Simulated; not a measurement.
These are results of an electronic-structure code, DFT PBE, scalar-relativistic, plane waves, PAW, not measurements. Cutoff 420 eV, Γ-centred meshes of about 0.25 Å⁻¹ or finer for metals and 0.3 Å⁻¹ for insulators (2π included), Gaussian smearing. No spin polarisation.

A search over trial structures of ZnGe2N2 gave this relaxed cell.

```cif
data_structure
_symmetry_space_group_name_H-M 'Cmc2_1'
_symmetry_Int_Tables_number 36
_cell_length_a 12.7525
_cell_length_b 5.9911
_cell_length_c 5.2480
_cell_angle_alpha 90.000
_cell_angle_beta 90.000
_cell_angle_gamma 90.000
_cell_volume 400.95
loop_
_atom_site_label
_atom_site_type_symbol
_atom_site_symmetry_multiplicity
_atom_site_Wyckoff_symbol
_atom_site_fract_x
_atom_site_fract_y
_atom_site_fract_z
_atom_site_occupancy
Zn1 Zn 4 a 0.00000 0.86112 0.79314 1
Ge1 Ge 8 b 0.69331 0.35569 0.81055 1
N1 N 8 b 0.74263 0.38499 0.14488 1
```

Question: Is this structure dynamically stable?

Answer: As far as tested, yes. The phonons at Γ show no imaginary mode. (Phonon run: 6×6×6 k mesh, Gaussian smearing of 0.10 eV.) After random moves of the atoms it relaxes back. Other q points weren't tested. The optical modes at Γ run from 49 to 773 cm⁻¹. Around Zn lie 2 Ge at 2.47 Å; Ge has 3 N at 1.87–1.89 Å and 1 Zn at 2.47 Å; N is surrounded by 3 Ge at 1.87–1.89 Å.

Phonons of metals hang on the k mesh and the smearing.

Wall-clock times, where recorded: PBE cell relaxation (10 atoms), 10 min on one thread; PBE phonon run, 10 min on 3 threads. They ran on Intel Xeon at 2.7 GHz. The times give a sense of scale, and aren't a controlled comparison. The hosts were shared with other jobs. The program was a development build.
